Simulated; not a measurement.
# GaAs (rocksalt type): the cost of one run

Method: DFT, PBE, all-electron LAPW, scalar-relativistic.

## Step 1: The structure to begin with

Symmetry: Fm-3m, No. 225, cubic system. Conventional cell: a = 5.130 Å, b = 5.130 Å, c = 5.130 Å, α = 90.00°, β = 90.00°, γ = 90.00°. Ga (site symmetry m-3m) has 6 As at 2.57 Å as nearest neighbours. As (site symmetry m-3m) has 6 Ga at 2.57 Å as nearest neighbours.

Coordinates:

```xyz
2
Lattice="0.0000 2.5650 2.5650 2.5650 0.0000 2.5650 2.5650 2.5650 0.0000" Properties=species:S:1:pos:R:3 pbc="T T T"
Ga    0.0000    0.0000    0.0000
As    2.5650    2.5650    2.5650
```

Atoms are numbered in the order of the input: Ga1, As2.

## Step 2: Rocksalt relaxed under pressure, LAPW

input.yaml reads:

```yaml
crystal:
  lattice:
    - [0.0, 2.5650156449, 2.5650156449]
    - [2.5650156449, 0.0, 2.5650156449]
    - [2.5650156449, 2.5650156449, 0.0]
  atoms:
    - { symbol: Ga, position: [0.0, 0.0, 0.0] }
    - { symbol: As, position: [0.5, 0.5, 0.5] }
kpoints:
  mp_grid: { grid: [14, 14, 14] }
scf:
  occupations: { method: fermi_dirac, width: 0.08 }
hamiltonian:
  xc: pbe
  pseudopotentials: { kind: all_electron, lapw: { basis_error: 0.0005 } }
output:
  forces: true
  stress: true
  eigenvalues: true
relax:
  f_tol: 0.005
  max_steps: 12
  cell: { p_target: 15.0, stress_tol: 0.03 }
```

Run with:

```
dft run input.yaml --threads 1 --pin off --max-ram 3584MiB --backend cpu --events-out ev --progress --plain --runs-dir out
```

**Question.** How long does this run take on 1 thread of Arm Neoverse V2, shared host, and how much memory does it need?

About 45 s, with a peak of 0.56 GiB.
